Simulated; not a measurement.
All numbers below come from DFT PBE, scalar-relativistic, plane waves, PAW. The screen uses 420 eV, coarse Γ-centred meshes (up to 0.6 Å⁻¹ on the start cell), Gaussian smearing of 0.2 eV, tolerances of 0.08 eV/Å and 0.8 GPa and 16 steps at most, with the symmetry of each start kept. No spin polarisation. Energies are free energies per atom, good to about 0.1 eV/atom between metallic cells, end volumes are rough, and groups of ends are read at 0.1 Å.

Two trial cells of Te₂Mo₂Pt, not yet relaxed:

A.

Space group P-3m1 (No. 164). a = 4.598 Å, b = 4.598 Å, c = 7.108 Å, α = 90.00°, β = 90.00°, γ = 120.00°
```csv
atom,site,symmetry,x,y,z
Te,2d,3m.,0.3333,0.6667,0.6465
Mo,2d,3m.,0.3333,0.6667,0.2554
Pt,1a,-3m.,0.0000,0.0000,0.0000
```

B.

Space group P4_2/mmc (No. 131). a = 6.364 Å, b = 6.364 Å, c = 5.920 Å, α = 90.00°, β = 90.00°, γ = 90.00°
```tsv
atom	site	symmetry	x	y	z
Te	2a	mmm.	0.0000	0.0000	0.0000
Te	2c	mmm.	0.0000	0.5000	0.0000
Mo	4m	m2m.	0.3338	0.5000	0.0000
Pt	2d	mmm.	0.0000	0.5000	0.5000
```

Problem. Compare their energies before and after the relaxation.

Solution. As given, A is lower by 1.29 eV/atom. Relaxed, A is lower by 1.07 eV/atom, so the order holds. A goes from P-3m1 at 26.0 Å³/atom to P-3m1 at 26.6 Å³/atom and gains 0.80 eV/atom. B goes from P4_2/mmc at 24.0 Å³/atom to P4_2/mmc at 28.1 Å³/atom and gains 1.02 eV/atom. The closest pair in A goes from Te–Mo at 2.74 Å to Mo–Pt at 2.66 Å. The closest pair in B goes from Mo–Mo at 2.12 Å to Mo–Mo at 2.10 Å. At the end: counting Te atoms around Mo and Pt (those within 1.25 times the shortest such distance or 1.15 times the sum of covalent radii, 1.27 where that leaves under three; the shortest distance is added where it exceeds 1.18 times the sum of covalent radii), A has Mo 4, Pt 6 from 3.3 Å and B has Mo 1, Pt 2. B holds Te–Te chains (shortest 2.60 Å); in A the shortest Te–Te distance is 4.45 Å.

Weakly bound directions are ill-defined at this level, which has no dispersion term (P-3m1), and this can change margins and order among such cells. Spin–orbit coupling, which can matter for Pt and Te, is left out.

Run times: of two of the runs behind this (PBE cell relaxation; inputs of 5 to 10 atoms), the shorter took 63 s of wall time and the longer 2.3 min, on one thread of Arm Neoverse V2. Launch command: `dft run input.yaml --threads 1 --pin off --max-ram 2560MiB --backend cpu --events-out ev --progress --plain --runs-dir out`. The hosts were shared with other jobs. The program was a development build.
